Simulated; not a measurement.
Method: DFT PBE, scalar-relativistic, plane waves, PAW, and for the lanthanide a 4f-in-core norm-conserving potential. All cells share a 690 eV cutoff and Γ-centred k meshes spaced about 0.3 Å⁻¹ or finer (0.25 for metals, 2π included). No spin polarisation in the final relaxations.

These are static total energies at zero pressure. All come from trial cells, and lower structures may exist.

Question: Order these relaxed structures of SmZn3I2 by energy, lowest first, with the energy over the lowest of them.
A.

```
CELL_PARAMETERS angstrom
4.19430 0.00000 0.00000
0.00000 4.67693 0.00000
0.00000 0.00000 9.39856
ATOMIC_POSITIONS crystal
Sm 0.00000 0.50000 0.66647
Zn 0.50000 0.50000 0.16709
Zn 0.50000 0.50000 0.89840
Zn 0.00000 0.50000 0.33265
I 0.00000 0.00000 0.90251
I 0.50000 0.00000 0.53287
```

B.

```
CELL_PARAMETERS angstrom
2.90751 1.67865 5.30785
-2.90751 1.67865 5.30785
0.00000 -3.35731 5.30785
ATOMIC_POSITIONS crystal
Sm 0.00000 0.00000 0.00000
Zn 0.00000 0.50000 0.00000
Zn 0.50000 0.00000 0.00000
Zn 0.00000 0.00000 0.50000
I 0.62977 0.62977 0.62977
I 0.37023 0.37023 0.37023
```

C.

```
CELL_PARAMETERS angstrom
4.35540 0.00000 0.00000
-2.17770 3.77189 0.00000
0.00000 0.00000 11.57027
ATOMIC_POSITIONS crystal
Sm 0.00000 0.00000 0.00000
Zn 0.00000 0.00000 0.50000
Zn 0.66667 0.33333 0.50156
Zn 0.33333 0.66667 0.49844
I 0.66667 0.33333 0.83308
I 0.33333 0.66667 0.16692
```

Answer: C (0 meV/atom), B (200 meV/atom), A (238 meV/atom). Forms: C P-3m1; B R-3m; A Pmm2. Counting I atoms around Sm and Zn (those within 1.25 times the shortest such distance or 1.15 times the sum of covalent radii, 1.27 where that leaves under three; a plus sign parts nearer from farther groups; the shortest distance is added where it exceeds 1.18 times the sum of covalent radii; a slash parts the counts of unlike sites): C has Sm 6, Zn 1+3 from 3.8 Å/6 from 4.6 Å; B has Sm 6, Zn 6 from 3.6 Å; A has Sm 6, Zn 4 from 3.1 Å/4 from 3.7 Å/6 from 4.0 Å.

No dispersion correction is applied, so the spacing and binding between layers, chains or molecules are poorly described (P-3m1), and this can change margins and order among such cells. These runs have no spin–orbit coupling, which can matter for I. In P-3m1, R-3m, Pmm2 an odd number of valence electrons (the lanthanide is held trivalent, its 4f shell in the core) allows no gap without spin; another valence of the lanthanide, a larger cell or a magnetic state could open one. The P-3m1 cell has imaginary phonons, to 23i cm⁻¹ on its k mesh, which in a cell without a gap can be an artefact. Without a clear test, and held by symmetry: R-3m and Pmm2.

Some types were kept out of the candidates beforehand, so the set may lack a known form.

The lanthanide is trivalent by construction, without f bands, f moments or other valences.

Timing: 6 of the runs behind this (PBE cell relaxation; inputs of 6 atoms) took 28 s to 13 min of wall time each (median 2.6 min), on one thread of Intel Xeon 6975P-C (Granite Rapids). Launch command: `dft run input.yaml --threads 1 --pin off --max-ram 2816MiB --backend cpu --events-out ev --progress --plain --runs-dir out`. The hosts were shared with other jobs. The program was a development build.
